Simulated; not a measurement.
Structures of Cr$_{3}$Cd: which is lowest?

Plane-wave DFT with scalar-relativistic PAW potentials, cutoff 420 eV, Γ-centred meshes chosen by cell and gap, Gaussian smearing with energies taken to zero width. Every cell was relaxed (cell and atoms) in a run of its own, within the symmetry of its start. Functional: PBE.

Relaxed structures (starts from databases or built by putting these elements on another compound's sites):
A. Pm-3m, 4 atoms in the computed cell, a = 3.783 Å; sites (symmetry × multiplicity) Cr 4/mm.m × 3, Cd m-3m × 1; start: built
B. Pm-3n, 8 atoms in the computed cell, a = 4.767 Å; sites (symmetry × multiplicity) Cr -4m.2 × 6, Cd m-3. × 2; start: built

Rank them by energy. Could pressure change the order?

```csv
structure,group,E − E(lowest) (meV/atom),V (Å³/atom),gap on mesh (eV)
B,Pm-3n,0.0,13.54,0.00
A,Pm-3m,65,13.54,0.00
```

B is lowest, 65 meV/atom under A. The two lowest differ in volume by under 3 %, too little for a first-order estimate of what pressure does to that pair (other pairs aren't weighed here); with rigid cells even 3 % in favour of the higher one would need about 26 GPa. Other structures may lie lower than all of these, and vibrations aren't counted.

Spin polarisation was left out, and a magnetic state may lie lower.

Run times: of two timed runs behind this (PBE cell relaxation; inputs of 4 to 8 atoms), the shorter needed 26 s of wall time and the longer 71 s, on one thread of Arm Neoverse V2. Launch command: `dft run input.yaml --threads 1 --pin off --max-ram 2560MiB --backend cpu --events-out ev --progress --plain --runs-dir out`. The hosts were shared with other jobs. The program was a development build.
